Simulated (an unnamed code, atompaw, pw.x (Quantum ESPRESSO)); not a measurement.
## Cr: does the PAW (atompaw) potential hold in the solid?

atompaw 4.2.0.5 input, output lines left out:

```
Cr 24
GGA-PBESOL scalarrelativistic loggrid 1500 logderivrange -7 5 301
4 4 3 0 0 0
4 0 1
4 1 0
3 2 5
0 0 0
c
c
v
v
c
v
v
v
2
1.60 1.35 1.40 1.35
n
n
y
0.2
n
custom rrkj vanderbiltortho besselshape
bessel
1.30
1.60
1.15
1.55
1.60
1.60
```

Atomic tests: cutoffs needed: 60 Ry and 110 Ry (the cutoffs (Ry, on a coarse ladder) from which the occupation-weighted sum of valence levels, in a spherical-Bessel basis at the reference potential, stays within 10 and 1 mRy of its value at 400 Ry); ghost test: no extra level below or beside the all-electron valence levels (s, p, d, f tested) (spherical-Bessel basis up to 400 Ry, 20 bohr box); lowest eigenvalue of the overlap operator: 0.11 (s channel).

Crystal test: bcc Cr in pw.x 7.5, no spin, 16³ k-points, Fermi–Dirac smearing 0.01 Ry, cutoffs 135/900 Ry. The reference is all-electron LAPW (unnamed code) with the same functional, mesh and smearing; V0 and B0 come from Birch–Murnaghan fits to the pressures at five volumes. Errors are pseudo minus all-electron; Δ is the rms difference of the E(V) curves that follow from these fits, minima aligned, over ±6 % about the mean V0. Mesh and smearing are coarse, so the numbers serve the comparison and aren't converged zero-temperature values; the lattice is a test structure that the element need not adopt. Spin polarisation and strong correlation are left out, which matters for this element.

```tsv
V (Å³/atom)	P all-electron (GPa)	P pseudo (GPa)
10.618	15.28	15.69
10.898	6.82	7.21
11.177	-0.61	-0.16
11.456	-7.12	-6.76
11.736	-12.84	-12.45
```

All-electron: a0 = 2.815 Å (V0 = 11.15 Å³/atom), B0 = 280.5 GPa.

Pseudopotential: mean pressure error (GPa): +0.40; a0 (Å): 2.816; a0 error (%): +0.05; B0 error (%): -0.5; Δ (meV/atom): 1.0.

At the middle volume, how do free energy and pressure move when the wave cutoff is lowered (ecutrho held at 900 Ry)?

```
cutoff (Ry)  shift of F (meV/atom)  shift of P (GPa)
         61                  +93.6             -6.33
         81                  +46.6             -1.21
        108                   +4.5             -0.69
```

The run at the middle volume (145 k-points, 12 iterations) took about 67 s on one core of a shared host (AMD EPYC 9R14, 96 threads, 370 GiB, load 28).
